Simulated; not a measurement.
Structures of IF$_{3}$: which is lowest?

Plane-wave DFT with scalar-relativistic PAW potentials, cutoff 420 eV, Γ-centred meshes chosen by cell and gap, Gaussian smearing with energies taken to zero width. Every cell was relaxed (cell and atoms) in a run of its own, within the symmetry of its start. Functional: PBE.

Relaxed structures (starts from databases or built by putting these elements on another compound's sites):
A. Pm-3m, 4 atoms in the computed cell, a = 4.550 Å; sites (symmetry × multiplicity) I m-3m × 1, F 4/mm.m × 3; start: built
B. Fm-3m, 4 atoms in the computed cell, a = 5.887 Å; sites (symmetry × multiplicity) I m-3m × 4, F -43m × 8 + m-3m × 4; start: built
C. I4/mmm, 4 atoms in the computed cell, a = 3.699 Å, c = 7.293 Å; sites (symmetry × multiplicity) I 4/mmm × 2, F -4m2 × 4 + 4/mmm × 2; start: built
D. R-3m, 4 atoms in the computed cell, a = 6.347 Å, c = 8.094 Å; sites (symmetry × multiplicity) I -3m × 3, F .2/m × 9; start: built

Rank them by energy. Could pressure change the order?

| structure | group | E − E(lowest) (meV/atom) | V (Å³/atom) | gap on mesh (eV) |
| --- | --- | --- | --- | --- |
| A | Pm-3m | 0.0 | 23.54 | 0.00 |
| D | R-3m | 4.0 | 23.53 | 0.00 |
| C | I4/mmm | 493 | 12.47 | 0.00 |
| B | Fm-3m | 586 | 12.75 | 0.00 |

A and D are level within the 5 meV/atom that separate runs leave open. C is denser by 11.07 Å³/atom, so pressure favours it: ΔE/ΔV, with ΔE in eV and 1 eV/Å³ = 160.2 GPa, gives about 7 GPa for equal enthalpy if both cells were rigid, a rough figure since the two compress differently. Other structures may lie lower than all of these, and vibrations aren't counted.

Spin-orbit coupling is left out, which matters for the bands of heavy elements. Spin polarisation was left out, and a magnetic state may lie lower.

Time and hardware: 4 timed runs behind this (PBE cell relaxation; inputs of 4 atoms) took 6.9 to 46 s of wall time each, on one thread of Intel Xeon 6975P-C (Granite Rapids). Launch command: `dft run input.yaml --threads 1 --pin off --max-ram 2560MiB --backend cpu --events-out ev --progress --plain --runs-dir out`. The hosts were shared, so the times are rough. The program was a development build.
